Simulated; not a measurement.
Computed with DFT PBE, scalar-relativistic, plane waves, PAW. Several structures of ZnBi2O2 from a search were relaxed, and the powder pattern of one of them was computed from 10° to 70° in 2θ (λ = 1.5406 Å).

Cu Kα1 powder pattern (kinematic, no thermal factors).
2θ (°) (relative intensity): 16.40 (5), 19.09 (75), 20.78 (8), 25.25 (100), 25.27 (39), 28.37 (61), 31.40 (51), 31.85 (71), 33.15 (17), 37.01 (20), 38.53 (12), 38.54 (37), 38.74 (38), 39.62 (30), 42.29 (2), 42.33 (1), 43.34 (19), 43.49 (4), 44.34 (42), 44.37 (2), 46.46 (2), 46.81 (38), 50.53 (2), 50.66 (3), 50.68 (12), 50.69 (27), 51.85 (4), 51.89 (10), 54.63 (4), 54.64 (9), 55.79 (9), 56.62 (22), 58.26 (15), 58.41 (3), 58.69 (2), 59.68 (4), 60.27 (7), 61.90 (24), 62.04 (2), 62.27 (1), 62.34 (3), 63.48 (2), 63.84 (3), 63.91 (6), 65.52 (6), 65.57 (11), 65.78 (4), 65.84 (10), 66.57 (3), 66.95 (11), 68.93 (20), 68.95 (3), 68.98 (4), 69.00 (4), 70.00 (7)

Question: Which structure gives it?
A. Space group I4_1/amd (No. 141), tetragonal, a = 7.621 Å, c = 8.361 Å. Around Zn lie 2 O at 1.77 Å; Bi has 2 O at 2.35 Å; O has 1 Zn at 1.77 Å and 2 Bi at 2.35 Å.
B. Space group Ibam (No. 72), orthorhombic, a = 6.861 Å, b = 12.096 Å, c = 5.873 Å. Zn has 4 O at 2.00 Å; around Bi lies 1 O at 2.14 Å; around O lie 2 Zn at 2.00 Å and 1 Bi at 2.14 Å.
C. Space group Pbam (No. 55), orthorhombic, a = 4.650 Å, b = 10.800 Å, c = 4.644 Å. Zn has 2 O at 1.80 Å; around Bi lie 2 O at 2.39 Å; O is surrounded by 1 Zn at 1.80 Å and 2 Bi at 2.39 Å.

Answer: C. Its strongest line, at 2θ = 25.25°, has d = λ/(2 sin θ) = 3.524 Å and is the (1 2 0) reflection of the conventional Pbam cell with a = 4.650 Å, b = 10.800 Å, c = 4.644 Å. The others have their strongest lines at 28.3° (I4_1/amd); 31.1° (Ibam). In energy it lies 148 meV/atom above the lowest of those shown.

These are computed cells and needn't be stable.

Time and hardware: 3 of the runs behind this (PBE cell relaxation; inputs of 10 atoms) took 3.8 to 17 min of wall time each, on one thread of Arm Neoverse V2. Launch command: `dft run input.yaml --threads 1 --pin off --max-ram 2560MiB --backend cpu --events-out ev --progress --plain --runs-dir out`. The hosts were shared, and the program was a development build.
